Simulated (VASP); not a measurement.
**A VASP 6.6.1 single-point calculation on CsI**

INCAR

```
ISIF = 2
NELM = 54
EDIFF = 1E-7
ENCUT = 520
NBANDS = 15
LWAVE = .FALSE.
LCHARG = .FALSE.
GGA = CA
LASPH = .TRUE.
LREAL = .FALSE.
PREC = Accurate
ISMEAR = 0
SIGMA = 0.2
IBRION = -1
NSW = 0
```

KPOINTS

```
KPOINTS created by Atomic Simulation Environment
0
Gamma
6 6 6
0 0 0
```

POSCAR

```
Cs I
 1.0000000000000000
     0.0000000000000000    3.8932108409122783    3.8932108409122783
     3.8932108409122783   -0.0000000000000000    3.8932108409122783
     3.8932108409122783    3.8932108409122783   -0.0000000000000000
 Cs  I
   1   1
Cartesian
  0.0000000000000000 -0.0000000000000000 -0.0000000000000000
  3.8932108409122783  3.8932108409122783  3.8932108409122783
```

The recommended LDA PAW datasets give the neutral cell 16 valence electrons.

Command

```
mpirun -np 1 vasp_std
```

Question: How does this run end, and what does it give?

Answer: It converged. Results: gap between bands v and c on the k mesh 3.56 eV; least direct gap on the k mesh 3.56 eV; pressure -1.2 GPa. Band v is the last that the valence electrons fill when counted band by band, and c is the next.

OSZICAR

```
N       E                     dE             d eps       ncg     rms          rms(c)
DAV:   1     0.858232489958E+02    0.85823E+02   -0.59419E+03   480   0.867E+02
DAV:   2     0.167691283889E+01   -0.84146E+02   -0.75456E+02   712   0.134E+02
DAV:   3    -0.609584611989E+01   -0.77728E+01   -0.77441E+01   620   0.465E+01
DAV:   4    -0.622047753793E+01   -0.12463E+00   -0.12462E+00   618   0.713E+00
DAV:   5    -0.622183069467E+01   -0.13532E-02   -0.13531E-02   664   0.717E-01    0.155E+00
DAV:   6    -0.608041012604E+01    0.14142E+00   -0.13981E-01   564   0.152E+00    0.111E+00
DAV:   7    -0.605359457995E+01    0.26816E-01   -0.85332E-02   592   0.120E+00    0.549E-01
DAV:   8    -0.605555896866E+01   -0.19644E-02   -0.65696E-03   515   0.395E-01    0.765E-02
DAV:   9    -0.605578963812E+01   -0.23067E-03   -0.54026E-04   606   0.120E-01    0.680E-02
DAV:  10    -0.605583261800E+01   -0.42980E-04   -0.86533E-05   529   0.407E-02    0.174E-02
DAV:  11    -0.605582847004E+01    0.41480E-05   -0.43355E-05   571   0.290E-02    0.538E-03
DAV:  12    -0.605582846571E+01    0.43314E-08   -0.38022E-06   578   0.102E-02    0.259E-03
DAV:  13    -0.605582849940E+01   -0.33688E-07   -0.18341E-07   548   0.224E-03
   1 F= -.60558285E+01 E0= -.60558285E+01  d E =-.219233E-10
```

On sound settings LDA gives a gap of 3.56 eV on its mesh and a pressure of -1.2 GPa for the intended cell.

Cost: the VASP run behind this (2 atoms in its input) took 32 s on one MPI rank of Intel Xeon Platinum 8488C. The host was shared with other jobs.
